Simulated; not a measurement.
Elements on the sites of an ideal zinc blende lattice, at a guessed lattice constant:

```yaml
crystal:
  lattice:
    - [2.38677, 2.38677, 4.77353]
    - [-2.38677, -2.38677, 4.77353]
    - [7.16030, -4.77353, 2.38677]
  atoms:
    - { symbol: B, position: [0.20000, 0.00000, 0.60000] }
    - { symbol: B, position: [0.10000, 0.50000, 0.80000] }
    - { symbol: B, position: [0.60000, 0.00000, 0.80000] }
    - { symbol: B, position: [0.00000, 0.00000, 0.00000] }
    - { symbol: B, position: [0.40000, 0.00000, 0.20000] }
    - { symbol: B, position: [0.80000, 0.00000, 0.40000] }
    - { symbol: B, position: [0.70000, 0.50000, 0.60000] }
    - { symbol: B, position: [0.50000, 0.50000, 0.00000] }
    - { symbol: B, position: [0.90000, 0.50000, 0.20000] }
    - { symbol: Al, position: [0.30000, 0.50000, 0.40000] }
    - { symbol: As, position: [0.57500, 0.87500, 0.60000] }
    - { symbol: As, position: [0.47500, 0.37500, 0.80000] }
    - { symbol: As, position: [0.97500, 0.87500, 0.80000] }
    - { symbol: As, position: [0.37500, 0.87500, 0.00000] }
    - { symbol: As, position: [0.77500, 0.87500, 0.20000] }
    - { symbol: As, position: [0.67500, 0.37500, 0.40000] }
    - { symbol: As, position: [0.17500, 0.87500, 0.40000] }
    - { symbol: As, position: [0.07500, 0.37500, 0.60000] }
    - { symbol: As, position: [0.87500, 0.37500, 0.00000] }
    - { symbol: As, position: [0.27500, 0.37500, 0.20000] }
```

Cell and atoms were relaxed without symmetry on coarser meshes and computed once more. The calculation used an electronic-structure code, DFT r2SCAN, scalar-relativistic, plane waves, PAW.

Settings: cutoff 500 eV, Γ-centred mesh 4×4×3 on the computed 20-atom cell, Gaussian smearing of 0.02 eV; no spin polarisation.

The relaxation ran on 3×3×2 (shifted) and then 3×3×2 k points with a smearing of 0.1 eV, from sites shaken by 0.02 Å.

Question: What does the relaxation give?

Answer: A volume of 14.54 Å³/atom and a gap on the mesh of 1.23 eV. It lies 0.07 eV/atom below the elements' standard states (static lattices, no corrections for gases). The atoms leave their sites by 0.11 Å (root mean square) and 0.25 Å at most, and the cell stretches by up to 0.2 % at fixed volume.

```
CELL_PARAMETERS angstrom
2.44154 2.44005 4.87078
-2.44036 -2.44115 4.87074
7.33462 -4.89295 2.43682
ATOMIC_POSITIONS crystal
B 0.19768 0.00201 0.60844
B 0.09444 0.49958 0.81257
B 0.60189 0.00030 0.79982
B 0.00142 0.00028 0.00084
B 0.40585 0.00199 0.19221
B 0.80549 0.00436 0.40034
B 0.70018 0.50009 0.60505
B 0.50674 0.49956 0.98809
B 0.90501 0.50005 0.19556
Al 0.29990 0.49894 0.40029
As 0.57832 0.87655 0.60065
As 0.47289 0.37479 0.79673
As 0.97456 0.87084 0.80384
As 0.37814 0.87083 0.99676
As 0.77873 0.87652 0.19995
As 0.71107 0.36999 0.40030
As 0.17127 0.91024 0.40029
As 0.05426 0.36810 0.62776
As 0.86943 0.37476 0.00387
As 0.28189 0.36807 0.17282
```

An odd mesh misses points on the zone edge, so a gap read on it can be too wide.

Cost: 2 runs of about 12 core-minutes in all (earlier runs that led there not counted), on Arm Neoverse V2 (shared hosts).